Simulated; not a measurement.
Here is a calculation.

File input.yaml:

```yaml
crystal:
  lattice:
    - [4.36507, 0.0, 0.0]
    - [-2.18253, 3.78026, 0.0]
    - [0.0, 0.0, 31.4125]
  atoms:
    - { symbol: Mg, position: [0.33333, 0.66667, 0.25241] }
    - { symbol: Mg, position: [0.66667, 0.33333, 0.32061] }
    - { symbol: Se, position: [0.66667, 0.33333, 0.23469] }
    - { symbol: Se, position: [0.33333, 0.66667, 0.33833] }
kpoints:
  mp_grid: { grid: [7, 7, 1] }
scf:
  occupations: { method: fermi_dirac, width: 0.05 }
hamiltonian:
  xc: lda
  pseudopotentials: { kind: all_electron, lapw: { basis_error: 0.002 } }
output:
  forces: true
  stress: true
  eigenvalues: true
```

Potentials or basis: all-electron LAPW, scalar-relativistic.

Command:

```console
$ dft run input.yaml --threads 4 --pin off --max-ram 14336MiB --backend cpu --events-out ev --progress --plain --runs-dir out
```

(1) Predict the band gap on the k mesh.

(2) Predict the work function.

(3) What does it give for the largest force?

Answers

(1) 2.90 eV, indirect (least direct gap 3.09 eV).

(2) 4.99 eV.

(3) 0.309 eV/Å.

Cost: the LDA single point behind this (4 atoms in its input) needed 14 s (wall time) on 4 threads of Intel Xeon at 2.5 GHz (Skylake/Cascade Lake), with a peak memory of 0.59 GiB. The host was shared, and the program was a development build.
